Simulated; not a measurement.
# Dielectric response of SiC (10-10) films, part 4 of 6

How well do thin wurtzite SiC (10-10) films screen a perpendicular field?

Plane-wave DFT, PBE, built-in PAW (the session's first sound run).

So far. Step 17 (Single point, 20 atoms, units 5, field 0.05 V/Å): The dipole is 0.0533 e·Å, and the gap on the mesh 1.488 eV. Step 18 (Atoms held, 20 atoms, units 5, field -0.05 V/Å): The dipole is -0.0533 e·Å, and the gap on the mesh 1.488 eV.

### Step 19. Response with the atoms held, 20 atoms, units 5

This step: plane-wave DFT, PBE, built-in PAW; response to a field along the normal, atoms held.

Local field over the applied field, running mean. From the potentials at -0.05 and 0.05 V/Å; running mean over 2.667 Å, taken twice. The local field over applied field by z:

| z (Å) | local field over applied field |
| --- | --- |
| 4.5 | 0.994 |
| 5.0 | 0.985 |
| 5.5 | 0.964 |
| 6.0 | 0.923 |
| 6.5 | 0.853 |
| 7.0 | 0.754 |
| 7.5 | 0.629 |
| 8.0 | 0.492 |
| 8.5 | 0.361 |
| 9.0 | 0.253 |
| 9.5 | 0.178 |
| 10.0 | 0.134 |
| 10.5 | 0.115 |
| 11.0 | 0.114 |
| 11.5 | 0.118 |
| 12.0 | 0.123 |
| 12.5 | 0.127 |
| 13.0 | 0.130 |
| 13.5 | 0.133 |
| 14.0 | 0.134 |
| 14.5 | 0.135 |
| 15.0 | 0.135 |
| 15.5 | 0.134 |
| 16.0 | 0.133 |
| 16.5 | 0.131 |
| 17.0 | 0.127 |
| 17.5 | 0.123 |
| 18.0 | 0.119 |
| 18.5 | 0.114 |
| 19.0 | 0.115 |
| 19.5 | 0.130 |
| 20.0 | 0.171 |
| 20.5 | 0.243 |
| 21.0 | 0.347 |
| 21.5 | 0.476 |
| 22.0 | 0.614 |
| 22.5 | 0.740 |
| 23.0 | 0.843 |
| 23.5 | 0.916 |
| 24.0 | 0.960 |
| 24.5 | 0.983 |
| 25.0 | 0.993 |

The induced dipole is that of a conductor 12.41 Å thick.

### Step 20. Relaxing in the field, 20 atoms, units 5, field 0.05 V/Å

This step: plane-wave DFT, PBE, built-in PAW.

The same pair of relaxations in the field for this thickness.

input.yaml

```yaml
crystal:
  lattice:
    - [3.08, 0.0, 0.0]
    - [0.0, 5.05, 0.0]
    - [0.0, 0.0, 29.5585523892]
  atoms:
    - { symbol: Si, position: [0.0, 0.0221208835, 0.3119365978] }
    - { symbol: C, position: [0.0, 0.3640865275, 0.3061662561] }
    - { symbol: Si, position: [0.5, 0.4894854701, 0.3313219609] }
    - { symbol: C, position: [0.5, 0.8639483901, 0.3326157324] }
    - { symbol: Si, position: [0.5, 0.0039953295, 0.3947888581] }
    - { symbol: C, position: [0.5, 0.3777924097, 0.3942348289] }
    - { symbol: Si, position: [0.0, 0.498909772, 0.4242193772] }
    - { symbol: C, position: [0.0, 0.8760927075, 0.4242333437] }
    - { symbol: Si, position: [0.0, 0.001367881, 0.4849220469] }
    - { symbol: C, position: [0.0, 0.3772006548, 0.485046611] }
    - { symbol: Si, position: [0.5, 0.5013678821, 0.5150779538] }
    - { symbol: C, position: [0.5, 0.8772006531, 0.5149533909] }
    - { symbol: Si, position: [0.5, -0.001090231, 0.5757806228] }
    - { symbol: C, position: [0.5, 0.3760927037, 0.5757666569] }
    - { symbol: Si, position: [0.0, 0.5039953241, 0.6052111421] }
    - { symbol: C, position: [0.0, 0.8777924045, 0.6057651709] }
    - { symbol: Si, position: [0.0, -0.0105145381, 0.6686780379] }
    - { symbol: C, position: [0.0, 0.3639483813, 0.6673842676] }
    - { symbol: Si, position: [0.5, 0.522120875, 0.6880634019] }
    - { symbol: C, position: [0.5, 0.8640865196, 0.6938337421] }
kpoints:
  mp_grid: { grid: [8, 6, 1] }
hamiltonian:
  xc: pbe
scf:
  occupations: { method: fixed }
  convergence: { dr2_threshold: 1.0e-10 }
efield:
  axis: 3
  dipole_correction: true
  ramp_position: 0.97
  ramp_width: 0.06
  amplitude: 0.05
relax:
  f_tol: 0.0006
  max_steps: 70
output:
  write_potential: true
  write_density: true
  volumetric_format: npy
```

The run is started by

```
$ dft run input.yaml --threads 4 --pin off --max-ram 16384MiB --backend cpu --events-out ev --progress --plain --runs-dir out
```

Numbers of over 12 decimals in the logs are rounded to 6 here.

What it wrote:

```text
[...]
Crystal: 20 atoms, lattice volume = 459.754 Å³
Basis set: ecut = 420 eV, 8961 PW (Γ), exchange–correlation on 48×72×400 points (8 copies of the dense FFT grid, shifted against one another)
Bands: 60, of which v1, the nominal top of the filled ones, is band 40 counted from 1 (39 counted from 0)
Symmetry: 2 space group operations
k-points: 20 of 48 (time reversal used)
[...]
- { symbol: Si, position: [0.5, -0.00108948, 0.575787] }
    - { symbol: C, position: [0.5, 0.376094, 0.575761] }
    - { symbol: Si, position: [0.0, 0.503978, 0.605234] }
    - { symbol: C, position: [0.0, 0.877775, 0.605743] }
    - { symbol: Si, position: [0.0, -0.010534, 0.668679] }
    - { symbol: C, position: [0.0, 0.363924, 0.667378] }
    - { symbol: Si, position: [0.5, 0.522033, 0.688091] }
    - { symbol: C, position: [0.5, 0.863997, 0.693789] }
[key lines of the parts left out:]
SCF converged after 6 iterations
Free energy (F): -8866.905462 eV
Fermi energy:    1.270829 eV
Dipole field:    D = 0.022002 V/Å  (p = 0.055902 e·Å, saw-weighted, corrected)
```

Elapsed: 67 s, on 4 threads of Arm Neoverse V1, shared host; peak memory 1.1 GiB.

No atom moved by 0.005 Å in the relaxation.

The relaxation took 4 steps and lowered the energy by 6.5e-5 eV; the largest force on the free atoms ends at 3.0e-4 eV/Å.

The dipole is 0.0559 e·Å, and the gap on the mesh 1.503 eV.

### Step 21. Field on, atoms free, 20 atoms, units 5, field -0.05 V/Å

The opposite sign, again from the field-free geometry; the difference of the two cancels what relaxes without a field.

input.yaml: that of step 20 with these lines changed.

```diff
@@ -38,3 +38,3 @@
   ramp_width: 0.06
-  amplitude: 0.05
+  amplitude: -0.05
 relax:
```

What it wrote:

```text
[...]
Crystal: 20 atoms, lattice volume = 459.754 Å³
Basis set: ecut = 420 eV, 8961 PW (Γ), exchange–correlation on 48×72×400 points (8 copies of the dense FFT grid, shifted against one another)
Bands: 60, of which v1, the nominal top of the filled ones, is band 40 counted from 1 (39 counted from 0)
Symmetry: 2 space group operations
k-points: 20 of 48 (time reversal used)
[...]
- { symbol: Si, position: [0.5, -0.00109506, 0.575771] }
    - { symbol: C, position: [0.5, 0.376088, 0.575773] }
    - { symbol: Si, position: [0.0, 0.504007, 0.605189] }
    - { symbol: C, position: [0.0, 0.877796, 0.605776] }
    - { symbol: Si, position: [0.0, -0.010479, 0.668673] }
    - { symbol: C, position: [0.0, 0.363999, 0.667384] }
    - { symbol: Si, position: [0.5, 0.522221, 0.688031] }
    - { symbol: C, position: [0.5, 0.864186, 0.693869] }
[key lines of the parts left out:]
SCF converged after 6 iterations
Free energy (F): -8866.905462 eV
Fermi energy:    1.270829 eV
Dipole field:    D = -0.022002 V/Å  (p = -0.055902 e·Å, saw-weighted, corrected)
```

Wall time 67 s (4 threads); peak memory 1.1 GiB; 4.3 min of CPU time.

Hardly anything moved in the relaxation; the energy changed by under 0.2 meV an atom.

The relaxation took 4 steps and lowered the energy by 6.5e-5 eV; the largest force on the free atoms ends at 3.0e-4 eV/Å.

The dipole is -0.0559 e·Å, and the gap on the mesh 1.503 eV.

### Step 22. Response with the atoms relaxed, 20 atoms, units 5

This step: plane-wave DFT, PBE, built-in PAW; response to a field along the normal, atoms relaxed.

Local field over the applied field, running mean. From the potentials at -0.05 and 0.05 V/Å; running mean over 2.667 Å, taken twice. Table of local field over applied field by z:

z (Å), local field over applied field and a bar:
```
        5      0.986 ##############################
        6      0.922 ############################
        7      0.751 ######################
        8      0.464 #############
        9      0.217 #####
       10      0.085 #
       11      0.069 
       12      0.078 
       13      0.090 #
       14      0.093 #
       15      0.095 #
       16      0.092 #
       17      0.089 #
       18      0.069 
       19      0.072 
       20      0.117 ##
       21      0.314 ########
       22      0.595 #################
       23      0.842 #########################
       24      0.962 #############################
       25      0.994 ##############################
```

The induced dipole is that of a conductor 13.01 Å thick.

### Step 23. Relaxing the film, 24 atoms, units 6

This step: plane-wave DFT, PBE, built-in PAW.

System of this step: SiC (10-10), 6 units. The cell holds 24 atoms: 12 Si and 12 C. Its edges and angles: a = 3.080 Å, b = 5.050 Å, c = 32.226 Å, α = 90.0°, β = 90.0°, γ = 90.0°. It derives from SiC (wurtzite SiC). Vacuum lies along c.

The next thickness, treated alike, so that differences show the interior and the faces cancel.

input.yaml

```yaml
crystal:
  lattice:
    - [3.08, 0.0, 0.0]
    - [0.0, 5.05, 0.0]
    - [0.0, 0.0, 32.2259106328]
  atoms:
    - { symbol: Si, position: [0.0, 0.0, 0.2792783764] }
    - { symbol: C, position: [0.0, 0.375, 0.2792783764] }
    - { symbol: Si, position: [0.5, 0.5, 0.3068685794] }
    - { symbol: C, position: [0.5, 0.875, 0.3068685794] }
    - { symbol: Si, position: [0.5, 0.0, 0.3620489853] }
    - { symbol: C, position: [0.5, 0.375, 0.3620489853] }
    - { symbol: Si, position: [0.0, 0.5, 0.3896391882] }
    - { symbol: C, position: [0.0, 0.875, 0.3896391882] }
    - { symbol: Si, position: [0.0, 0.0, 0.4448195941] }
    - { symbol: C, position: [0.0, 0.375, 0.4448195941] }
    - { symbol: Si, position: [0.5, 0.5, 0.4724097971] }
    - { symbol: C, position: [0.5, 0.875, 0.4724097971] }
    - { symbol: Si, position: [0.5, 0.0, 0.5275902029] }
    - { symbol: C, position: [0.5, 0.375, 0.5275902029] }
    - { symbol: Si, position: [0.0, 0.5, 0.5551804059] }
    - { symbol: C, position: [0.0, 0.875, 0.5551804059] }
    - { symbol: Si, position: [0.0, 0.0, 0.6103608118] }
    - { symbol: C, position: [0.0, 0.375, 0.6103608118] }
    - { symbol: Si, position: [0.5, 0.5, 0.6379510147] }
    - { symbol: C, position: [0.5, 0.875, 0.6379510147] }
    - { symbol: Si, position: [0.5, 0.0, 0.6931314206] }
    - { symbol: C, position: [0.5, 0.375, 0.6931314206] }
    - { symbol: Si, position: [0.0, 0.5, 0.7207216236] }
    - { symbol: C, position: [0.0, 0.875, 0.7207216236] }
kpoints:
  mp_grid: { grid: [8, 6, 1] }
hamiltonian:
  xc: pbe
scf:
  occupations: { method: fixed }
  convergence: { dr2_threshold: 1.0e-09 }
efield:
  axis: 3
  dipole_correction: true
  ramp_position: 0.97
  ramp_width: 0.06
relax:
  f_tol: 0.003
  max_steps: 100
output:
  write_potential: true
  write_density: true
  volumetric_format: npy
```

What it wrote:

```text
[...]
Crystal: 24 atoms, lattice volume = 501.242 Å³
Basis set: ecut = 420 eV, 9773 PW (Γ), exchange–correlation on 48×72×432 points (8 copies of the dense FFT grid, shifted against one another)
Bands: 72, of which v1, the nominal top of the filled ones, is band 48 counted from 1 (47 counted from 0)
Symmetry: 2 space group operations
[...]
- { symbol: Si, position: [0.0, -0.00147695, 0.611110] }
    - { symbol: C, position: [0.0, 0.375786, 0.611061] }
    - { symbol: Si, position: [0.5, 0.503772, 0.638092] }
    - { symbol: C, position: [0.5, 0.877538, 0.638634] }
    - { symbol: Si, position: [0.5, -0.010843, 0.696323] }
    - { symbol: C, position: [0.5, 0.363653, 0.695109] }
    - { symbol: Si, position: [0.0, 0.521830, 0.714093] }
    - { symbol: C, position: [0.0, 0.863786, 0.719406] }
[key lines of the parts left out:]
SCF converged after 6 iterations
Free energy (F): -10641.208684 eV
Fermi energy:    1.931792 eV
Dipole field:    D = -0.000000 V/Å  (p = -0.000001 e·Å, saw-weighted, corrected)
Work function:   Φ+ = 5.6101 eV   Φ− = 5.6101 eV
```

The job ended after 2.4 min (4 threads; peak memory 1.3 GiB; 9.5 min of CPU time).

Relaxation path:

| step | energy less that of the first step (eV) | largest force component (eV/Å) |
| --- | --- | --- |
| 1 | 0.0000 | 2.3963 |
| 2 | -0.8550 | 1.6592 |
| 3 | -1.1115 | 2.1161 |
| 4 | -1.2302 | 0.2146 |
| 5 | -1.2375 | 0.0292 |
| 6 | -1.2377 | 0.0053 |
| 7 | -1.2377 | 0.0021 |

The run keeps the 2 symmetry operations that it works with, so distortions that break them were not tested.

The atoms that moved most (Å):

| atom | dx | dy | dz | length |
| --- | --- | --- | --- | --- |
| Si23 | 0.000 | 0.110 | -0.214 | 0.240 |
| Si1 | 0.000 | 0.110 | 0.214 | 0.240 |
| Si3 | 0.000 | -0.055 | -0.103 | 0.117 |
| Si21 | 0.000 | -0.055 | 0.103 | 0.117 |
| C4 | 0.000 | -0.057 | -0.064 | 0.086 |
| C22 | 0.000 | -0.057 | 0.064 | 0.086 |
| C2 | 0.000 | -0.057 | 0.042 | 0.071 |
| C24 | 0.000 | -0.057 | -0.042 | 0.071 |

The relaxation took 7 steps and lowered the energy by 1.2 eV; the largest force on the free atoms ends at 0.0021 eV/Å.

The gap is 1.56 eV, with the valence edge 5.61 eV and the conduction edge 4.05 eV under the upper vacuum level.

### Step 24. Single point on the relaxed film, 24 atoms, units 6

The next thickness, treated alike, so that differences show the interior and the faces cancel.

input.yaml

```yaml
crystal:
  lattice:
    - [3.08, 0.0, 0.0]
    - [0.0, 5.05, 0.0]
    - [0.0, 0.0, 32.2259106328]
  atoms:
    - { symbol: Si, position: [0.0, 0.0218304488, 0.2859069411] }
    - { symbol: C, position: [0.0, 0.3637861677, 0.2805939005] }
    - { symbol: Si, position: [0.5, 0.4891574318, 0.3036769678] }
    - { symbol: C, position: [0.5, 0.8636528793, 0.3048905088] }
    - { symbol: Si, position: [0.5, 0.0037720378, 0.3619082265] }
    - { symbol: C, position: [0.5, 0.377537803, 0.3613656875] }
    - { symbol: Si, position: [0.0, 0.4985230356, 0.3888902813] }
    - { symbol: C, position: [0.0, 0.8757858605, 0.3889390447] }
    - { symbol: Si, position: [0.0, 0.0014347942, 0.4445627861] }
    - { symbol: C, position: [0.0, 0.3771015519, 0.4446327027] }
    - { symbol: Si, position: [0.5, 0.5005494077, 0.4723112551] }
    - { symbol: C, position: [0.5, 0.8768685001, 0.472185233] }
    - { symbol: Si, position: [0.5, 0.000549411, 0.5276887466] }
    - { symbol: C, position: [0.5, 0.3768685028, 0.5278147671] }
    - { symbol: Si, position: [0.0, 0.5014347981, 0.5554372156] }
    - { symbol: C, position: [0.0, 0.877101556, 0.5553672966] }
    - { symbol: Si, position: [0.0, -0.0014769524, 0.6111097196] }
    - { symbol: C, position: [0.0, 0.3757858731, 0.6110609536] }
    - { symbol: Si, position: [0.5, 0.5037720531, 0.6380917744] }
    - { symbol: C, position: [0.5, 0.8775378178, 0.6386343107] }
    - { symbol: Si, position: [0.5, -0.0108425425, 0.6963230335] }
    - { symbol: C, position: [0.5, 0.3636529031, 0.6951094888] }
    - { symbol: Si, position: [0.0, 0.52183047, 0.7140930596] }
    - { symbol: C, position: [0.0, 0.8637861917, 0.719406099] }
kpoints:
  mp_grid: { grid: [8, 6, 1] }
hamiltonian:
  xc: pbe
scf:
  occupations: { method: fixed }
  convergence: { dr2_threshold: 1.0e-09 }
efield:
  axis: 3
  dipole_correction: true
  ramp_position: 0.97
  ramp_width: 0.06
output:
  eigenvalues: true
  write_potential: true
  write_density: true
  volumetric_format: npy
```

What it wrote:

```text
[...]
Crystal: 24 atoms, lattice volume = 501.242 Å³
Basis set: ecut = 420 eV, 9773 PW (Γ)
Bands: 72, of which v1, the nominal top of the filled ones, is band 48 counted from 1 (47 counted from 0)
Symmetry: 2 space group operations
k-points: 20 of 48 (time reversal used)
[...]
k-point 0: bands = [... 44 lower, 1.7195, 1.8117, 1.9110, 1.9318, 4.6117, 4.6550, 4.8471, 5.1499, ... 20 higher]
  k-point 1: bands = [... 44 lower, 1.5813, 1.6409, 1.7595, 1.7946, 4.6038, 4.6221, 4.8935, 5.1381, ... 20 higher]
  k-point 2: bands = [... 44 lower, 1.2501, 1.4984, 1.6257, 1.7218, 4.3883, 4.3984, 5.0619, 5.1309, ... 20 higher]
  k-point 19: bands = [... 44 lower, -0.0369, -0.0369, 1.6789, 1.6789, 3.4870, 3.4870, 5.4604, 5.4604, ... 20 higher]
[key lines of the parts left out:]
SCF converged after 10 iterations
Free energy (F): -10641.208400 eV
Fermi energy:    1.931810 eV
Dipole field:    D = 0.000002 V/Å  (p = 0.000007 e·Å, saw-weighted, corrected)
Work function:   Φ+ = 5.6100 eV   Φ− = 5.6100 eV
```

Elapsed: 36 s, on 4 threads; peak memory 1.5 GiB.

The gap is 1.56 eV, with the valence edge 5.61 eV and the conduction edge 4.05 eV under the upper vacuum level.

### Step 25. Atoms held, 24 atoms, units 6, field 0.05 V/Å

input.yaml: that of step 24 with these lines changed.

```diff
@@ -36,3 +36,3 @@
   occupations: { method: fixed }
-  convergence: { dr2_threshold: 1.0e-09 }
+  convergence: { dr2_threshold: 1.0e-10 }
 efield:
@@ -42,4 +42,4 @@
   ramp_width: 0.06
+  amplitude: 0.05
 output:
-  eigenvalues: true
   write_potential: true
```

What it wrote:

```text
[...]
Crystal: 24 atoms, lattice volume = 501.242 Å³
Basis set: ecut = 420 eV, 9773 PW (Γ)
Bands: 72, of which v1, the nominal top of the filled ones, is band 48 counted from 1 (47 counted from 0)
Symmetry: 2 space group operations
k-points: 20 of 48 (time reversal used)
[...]
k-point 0: bands = [... 44 lower, 1.7183, 1.8021, 1.9134, 1.9425, 4.5821, 4.6826, 4.8464, 5.1512, ... 20 higher]
  k-point 1: bands = [... 44 lower, 1.5803, 1.6285, 1.7722, 1.7968, 4.5616, 4.6638, 4.8911, 5.1396, ... 20 higher]
  k-point 2: bands = [... 44 lower, 1.2492, 1.5005, 1.6117, 1.7360, 4.3419, 4.4445, 5.0591, 5.1312, ... 20 higher]
  k-point 19: bands = [... 44 lower, -0.0619, -0.0101, 1.6336, 1.7239, 3.4428, 3.5310, 5.4570, 5.4621, ... 20 higher]
[key lines of the parts left out:]
SCF converged after 14 iterations
Free energy (F): -10641.209979 eV
Fermi energy:    1.943935 eV
Dipole field:    D = 0.022804 V/Å  (p = 0.063167 e·Å, saw-weighted, corrected)
```

Elapsed: 43 s, on 4 threads; peak memory 1.4 GiB.

The dipole is 0.0632 e·Å, and the gap on the mesh 1.499 eV.

### Step 26. Single point, 24 atoms, units 6, field -0.05 V/Å

input.yaml: that of step 25 with these lines changed.

```diff
@@ -42,3 +42,3 @@
   ramp_width: 0.06
-  amplitude: 0.05
+  amplitude: -0.05
 output:
```

What it wrote:

```text
[...]
Crystal: 24 atoms, lattice volume = 501.242 Å³
Basis set: ecut = 420 eV, 9773 PW (Γ)
Bands: 72, of which v1, the nominal top of the filled ones, is band 48 counted from 1 (47 counted from 0)
Symmetry: 2 space group operations
k-points: 20 of 48 (time reversal used)
[...]
k-point 0: bands = [... 44 lower, 1.7183, 1.8021, 1.9134, 1.9425, 4.5821, 4.6826, 4.8464, 5.1512, ... 20 higher]
  k-point 1: bands = [... 44 lower, 1.5803, 1.6285, 1.7722, 1.7968, 4.5616, 4.6638, 4.8911, 5.1396, ... 20 higher]
  k-point 2: bands = [... 44 lower, 1.2492, 1.5005, 1.6117, 1.7360, 4.3419, 4.4445, 5.0591, 5.1312, ... 20 higher]
  k-point 19: bands = [... 44 lower, -0.0619, -0.0101, 1.6336, 1.7239, 3.4428, 3.5310, 5.4570, 5.4621, ... 20 higher]
[key lines of the parts left out:]
SCF converged after 14 iterations
Free energy (F): -10641.209979 eV
Fermi energy:    1.943936 eV
Dipole field:    D = -0.022804 V/Å  (p = -0.063167 e·Å, saw-weighted, corrected)
```

Wall time 42 s (4 threads); peak memory 1.4 GiB; 2.8 min of CPU time.

The dipole is -0.0632 e·Å, and the gap on the mesh 1.499 eV.

### Step 27. Response with the atoms held, 24 atoms, units 6

This step: plane-wave DFT, PBE, built-in PAW; response to a field along the normal, atoms held.

Local field over the applied field, running mean. From the potentials at -0.05 and 0.05 V/Å; running mean over 2.667 Å, taken twice. Local field over applied field against z:

| z (Å) | local field over applied field |
| --- | --- |
| 4.5 | 0.994 |
| 5.0 | 0.985 |
| 5.5 | 0.964 |
| 6.0 | 0.922 |
| 6.5 | 0.852 |
| 7.0 | 0.752 |
| 7.5 | 0.627 |
| 8.0 | 0.490 |
| 8.5 | 0.359 |
| 9.0 | 0.252 |
| 9.5 | 0.178 |
| 10.0 | 0.134 |
| 10.5 | 0.116 |
| 11.0 | 0.115 |
| 11.5 | 0.119 |
| 12.0 | 0.124 |
| 12.5 | 0.128 |
| 13.0 | 0.132 |
| 13.5 | 0.135 |
| 14.0 | 0.137 |
| 14.5 | 0.138 |
| 15.0 | 0.139 |
| 15.5 | 0.140 |
| 16.0 | 0.140 |
| 16.5 | 0.140 |
| 17.0 | 0.139 |
| 17.5 | 0.139 |
| 18.0 | 0.137 |
| 18.5 | 0.136 |
| 19.0 | 0.133 |
| 19.5 | 0.130 |
| 20.0 | 0.126 |
| 20.5 | 0.121 |
| 21.0 | 0.116 |
| 21.5 | 0.114 |
| 22.0 | 0.123 |
| 22.5 | 0.154 |
| 23.0 | 0.214 |
| 23.5 | 0.307 |
| 24.0 | 0.429 |
| 24.5 | 0.566 |
| 25.0 | 0.698 |
| 25.5 | 0.811 |
| 26.0 | 0.894 |
| 26.5 | 0.948 |
| 27.0 | 0.977 |
| 27.5 | 0.991 |
| 28.0 | 0.996 |

The induced dipole is that of a conductor 14.70 Å thick.

### Step 28. Relaxing in the field, 24 atoms, units 6, field 0.05 V/Å

This step: plane-wave DFT, PBE, built-in PAW.

The same pair of relaxations in the field for this thickness.

input.yaml: that of step 26 with these lines changed.

```diff
@@ -42,3 +42,6 @@
   ramp_width: 0.06
-  amplitude: -0.05
+  amplitude: 0.05
+relax:
+  f_tol: 0.0006
+  max_steps: 70
 output:
```

What it wrote:

```text
[...]
Crystal: 24 atoms, lattice volume = 501.242 Å³
Basis set: ecut = 420 eV, 9773 PW (Γ), exchange–correlation on 48×72×432 points (8 copies of the dense FFT grid, shifted against one another)
Bands: 72, of which v1, the nominal top of the filled ones, is band 48 counted from 1 (47 counted from 0)
Symmetry: 2 space group operations
k-points: 20 of 48 (time reversal used)
[...]
- { symbol: Si, position: [0.0, -0.00147506, 0.611115] }
    - { symbol: C, position: [0.0, 0.375791, 0.611056] }
    - { symbol: Si, position: [0.5, 0.503758, 0.638113] }
    - { symbol: C, position: [0.5, 0.877522, 0.638615] }
    - { symbol: Si, position: [0.5, -0.010867, 0.696324] }
    - { symbol: C, position: [0.5, 0.363616, 0.695106] }
    - { symbol: Si, position: [0.0, 0.521724, 0.714120] }
    - { symbol: C, position: [0.0, 0.863679, 0.719365] }
[key lines of the parts left out:]
SCF converged after 6 iterations
Free energy (F): -10641.210341 eV
Fermi energy:    1.937403 eV
Dipole field:    D = 0.023936 V/Å  (p = 0.066304 e·Å, saw-weighted, corrected)
```

The job ended after 90 s (4 threads; peak memory 1.3 GiB).

The relaxation took 4 steps and lowered the energy by 7.8e-5 eV; the largest force on the free atoms ends at 3.5e-4 eV/Å.

The dipole is 0.0663 e·Å, and the gap on the mesh 1.522 eV.

[end of part 4 of 6]

[Logs are printed without paths, hosts, clocks, repeated set-up lines and the standing remarks that a program may print on its own settings, such as how far it seeks lower states.]

[Hosts, paths, dates, database ids (printed as entryN), source tags and the programs' standing remarks are cut or masked in the printed files.]

[Maps of the electrostatic potential energy from the program leave out the sawtooth potential of an applied field or a dipole correction, so their vacuum need not be flat; planar profiles and work functions include it.]
